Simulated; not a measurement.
input.yaml

```yaml
crystal:
  lattice:
    - [2.6072149834, 0.0, 0.0]
    - [0.0, 2.6072149834, 0.0]
    - [0.0, 0.0, 2.6072149834]
  atoms:
    - { symbol: Pt, position: [0.0, 0.0, 0.0] }
hamiltonian:
  xc: rpbe
  pseudopotentials:
    kind: paw
    paw:
      Pt: "pseudopotentials/Pt.paw"
basis:
  ecutwfc: 420
  fft_grid_basis: typed
kpoints:
  mp_grid: { grid: [13, 13, 13], shift: [0, 0, 0] }
magnetization:
  spin_polarized: false
scf:
  occupations: { method: fermi_dirac, width: 0.1 }
  lower_state_search: "off"
output:
  stress: true
```

and its output:

```
Engine: dft, aarch64-unknown-linux-gnu
Pseudopotentials: kind: paw
Pseudopotential: Pt, paw, valence charge 18, recommended cutoff 420 eV (normal) 
Functional definition: RPBE
  parameter kappa = 0.804
  parameter beta = 0.06672455060314922
  exchange = rpbe_x(kappa = kappa, mu = beta*pi^2/3)
  correlation = pbe_c(beta = beta)
Crystal: 1 atoms, lattice volume = 17.723 Å³
Basis set: ecut = 420 eV, 341 PW (Γ)
Bands: 13, of which v1, the nominal top of the filled ones, is band 9 counted from 1 (8 counted from 0)
Symmetry: 48 space group operations
Space group: Pm-3m (ITA 221), of the structure as read, at distance tolerance 2.6e-5 Å
k-points: 84 of 2197
Non-local potential: Pt, projectors of the file, l = 0: 3, l = 1: 2, l = 2: 2, l = 3: 1
PAW form: soft (Blöchl's): semilocal exchange-correlation on the pseudo side does not see the compensation charge
PAW frozen core: Pt, regenerated for the run's functional, and the local potential with it (the file was generated under x = pbe(κ = 0.804, μ = 0.2195149727645171), c = pbe(β = 0.06672455060314922))
PAW one-centre angular grid: Pt, 590 points (default); XC on 64 Gauss nodes
Initial density: superposition of atomic densities (neutral atoms: chi_scale 0, normalization atom), corrected by the library's trained network
Initial wavefunctions: pseudopotential atomic-orbital guess
Functional: x = rpbe, c = pbe(β = 0.06672455060314922)
SCF iter   1: F=—  HF=-12536.372668 eV  |F-HF|=—  |Δ(HF+E_count)|=         —  Δρ=6.36e-3  dr2=1.75e-3  ethr=1.77e-3  ⟨swp⟩=4.8  Hψ=5756  notcnv=0
SCF iter   2: F=—  HF=-12536.373276 eV  |F-HF|=—  |Δ(HF+E_count)|=   6.07e-4  Δρ=3.33e-3  dr2=5.17e-4  ethr=9.75e-6  ⟨swp⟩=2.0  Hψ=2080  notcnv=0
SCF iter   3: F=—  HF=-12536.373425 eV  |F-HF|=—  |Δ(HF+E_count)|=   1.49e-4  Δρ=6.78e-4  dr2=7.22e-5  ethr=2.87e-6  ⟨swp⟩=2.0  Hψ=1246  notcnv=0
SCF iter   4: F=—  HF=-12536.373408 eV  |F-HF|=—  |Δ(HF+E_count)|=   1.72e-5  Δρ=1.74e-4  dr2=2.82e-6  ethr=4.01e-7  ⟨swp⟩=2.2  Hψ=1562  notcnv=0
iter 5 did not close the SCF: its close was put off for the readings that it lacked (scf_convergence_deferred on its scf_iter line)
SCF iter   5: F=-12536.373410 eV  HF=-12536.373410 eV  |F-HF|=2.81e-8  |Δ(HF+E_count)|=   1.98e-6  Δρ=2.53e-5  dr2=3.05e-8  ethr=1.56e-8  ⟨swp⟩=2.2  Hψ=1477  notcnv=0
SCF iter   6: F=-12536.373410 eV  HF=-12536.373410 eV  |F-HF|=9.57e-10  |Δ(HF+E_count)|=   3.09e-8  Δρ=4.22e-6  dr2=1.09e-9  ethr=1.70e-10  ⟨swp⟩=1.9  Hψ=3500  notcnv=0
SCF 1 converged in 6 iterations: F = -12536.373410 eV  dr2 = 1.09e-9
SCF converged after 6 iterations
Free energy (F): -12536.373410 eV
Harris-Foulkes:  -12536.373410 eV  (|F-HF|=9.57e-10)
Internal energy: -12536.332444 eV  (E = F + TS)
E sigma→0 (E₀):  -12536.352927 eV
Entropy (-TS):   -0.040965 eV (-40.965 meV/atom)
Fermi energy:    18.945400 eV
--- Per-component energies (eV) ---
  E_band       = -200.365634
  E_kinetic    = 638.208505
  E_local      = -1764.263106  (includes V_loc(G=0)·N_el)
  E_nonlocal   = 199.633466
  E_hartree    = 658.609929
  E_xc         = -261.771702
  E_vxc        = -302.323383  (∫ρ·V_xc dr)
  E_paw        = -9468.109112  (= ΣΔE_a)
  E_vpaw       = -288.841578  (= ΣTr[D̂ρ^β])
  E_aug_tail   = 0.000214  (compensation charges beyond the density's cutoff)
  E_ewald      = -2538.603318
  E_core_change = -0.037321  (= ΣΔE_core)
  E_smearing   = -0.040965  (= −TS)
  E_closure    = -0.000000  (closes the sum)
  Σ components = -12536.373410   (vs F -12536.373410, Δ=0.00e0)
--- Stress (GPa, compression-positive) ---
        7.624048      -0.000000       0.000000
       -0.000000       7.624048       0.000000
        0.000000       0.000000       7.624048
  P = ⅓ Tr σ = 7.6240 GPa (76.240 kbar)
```

The RPBE equation of state behind this took 0.9 s of wall time on 2 threads (processor not recorded). The program was a development build.
